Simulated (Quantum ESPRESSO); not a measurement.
Crystal: Ni2C, a slab with vacuum.

```
CELL_PARAMETERS angstrom
2.49200 0.00000 0.00000
-1.24600 2.15814 0.00000
0.00000 0.00000 21.15200
ATOMIC_POSITIONS crystal
Ni 0.00000 0.00000 0.30730
Ni 0.33333 0.66667 0.40346
Ni 0.66667 0.33333 0.49962
Ni 0.00000 0.00000 0.59578
C 0.00000 0.00000 0.69270
C 0.33333 0.66667 0.69270
```

The cell was built by a generator and needn't be a form met in nature.

Base run:

* Program: Quantum ESPRESSO 7.5
* Functional: LDA
* Potentials or basis: PseudoDojo 0.4.1 SR LDA standard
* Cutoff: 1333 eV
* Density cutoff: 5333 eV
* k mesh: 10 × 10 × 1
* Occupations: cold, width 0.15 eV
* Spin: collinear spin, ferromagnetic start
* Starting moments: [1.0, 1.0, 1.0, 1.0, 0.0, 0.0] μB

Its results: band gap on the k mesh none (metal or under the smearing width); net moment 2.51 μB per cell; site moments Ni +0.68, +0.72, +0.67, +0.52; C -0.01, +0.02 μB; largest force 0.739 eV/Å.

The run is repeated on the same cell with these changes: functional from LDA to optB86b-vdW; potentials or basis from PseudoDojo 0.4.1 SR LDA standard to SSSP 1.3 efficiency PBE; cutoff from 1333 eV to 748 eV; density cutoff from 5333 eV to 5987 eV. What comes out?

Band gap on the k mesh none (metal or under the smearing width); net moment 2.67 μB per cell; site moments Ni +0.75, +0.77, +0.72, +0.55; C -0.01, +0.02 μB; largest force 0.481 eV/Å.

Caveats: the potentials were made for another functional, which shifts forces and pressure (some runs).

Not every run made on this cell is shown here.

Wall time of the runs with 6 atoms in the input: LDA single point, 5.3 min on one thread of Intel Xeon 6975P-C (Granite Rapids); optB86b-vdW single point, 15 min on one thread of AMD EPYC 7R43 (Zen 3). Launch command: `OMP_NUM_THREADS=1 pw.x -in pw.in > pw.out`. Each time covers all that its run computed. The hosts were shared with other jobs, which can slow a run.
